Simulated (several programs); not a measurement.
## Many methods on one cell: CaFCl (Janus 1T monolayer)

CaFCl (Janus 1T monolayer), relaxed with r2SCAN in the unnamed code, was computed with several methods. The sheet's in-plane cell has a = 3.776 Å, b = 3.776 Å (γ = 120.0°), and its outermost atoms lie 2.42 Å apart along the normal. Ca has 3 F at 2.34 Å and 3 Cl at 2.68 Å; F has 3 Ca at 2.34 Å; Cl has 3 Ca at 2.68 Å. No spin polarisation. The prototype was imposed, so other structures may be more stable.

```xyz
3
Lattice="3.7765 0.0000 0.0000 -1.8882 3.2705 0.0000 0.0000 0.0000 29.5385" Properties=species:S:1:pos:R:3 pbc="T T F"
Ca    0.0000    0.0000    9.2369
F     0.0000    2.1804   10.0899
Cl    1.8882    1.0902    7.6732
```
The sheet repeats along a and b alone.

Gaps and times are for a single point on this cell. Times are rough, from shared hosts (Arm Neoverse V1), and each method has its own mesh and cell size. PM6 (MOPAC), PM7 (MOPAC), GFN1-xTB (tblite), GFN2-xTB (tblite) treat a cluster of cells at its zone centre, which samples few k points: where these miss a band edge, the gap comes out too large for that reason alone. Gaps from k meshes are read at a limited set of points (mesh, symmetry points, PBE's band edges), so each method's own least gap may be somewhat smaller. xTB and the PM methods were fitted mostly to molecules, and can miss a solid's gap by electronvolts. Minimal bases can be far off for gaps. Times of the plane-wave rungs are withheld (a dash), since they come from other jobs, hosts and meshes; the meshes of hybrids and Hartree-Fock don't converge their gaps to the digits shown. GLLB-SC's gap includes the derivative discontinuity. d marks a direct gap, i an indirect one (no mark: not told apart), a dash a value that wasn't computed or didn't pass its checks.

```csv
method,kind,gap (eV),atoms computed,processor time
PM6 (MOPAC),semi-empirical,9.15,cluster,–
PM7 (MOPAC),semi-empirical,6.41,cluster,–
GFN1-xTB (tblite),tight binding,3.13,cluster,–
GFN2-xTB (tblite),tight binding,3.51,cluster,–
"light PBE (260 eV, its own mesh)",light plane-wave,4.90 d,3,4.1 s
PBE/single zeta (GPAW),small basis,5.13 d,3,–
PBE,semilocal,4.93 d,3,–
LDA,semilocal,4.93 d,3,–
r2SCAN,semilocal,5.64 d,3,–
GLLB-SC (GPAW),model potential,10.21,3,–
LC-ωPBE,hybrid,10.23 d,3,–
HSE06,hybrid,6.09 d,3,–
PBE0,hybrid,6.78 d,3,–
r2SCAN0,hybrid,7.21 d,3,–
```

Against HSE06 (6.09 eV) the nearest gap at the points sampled is that of PM7 (MOPAC) (+0.31 eV) and the farthest that of LC-ωPBE (+4.14 eV). HSE06 is only a yardstick of convenience: for gaps this wide it usually falls short of measured ones, so a larger value can be the better one.
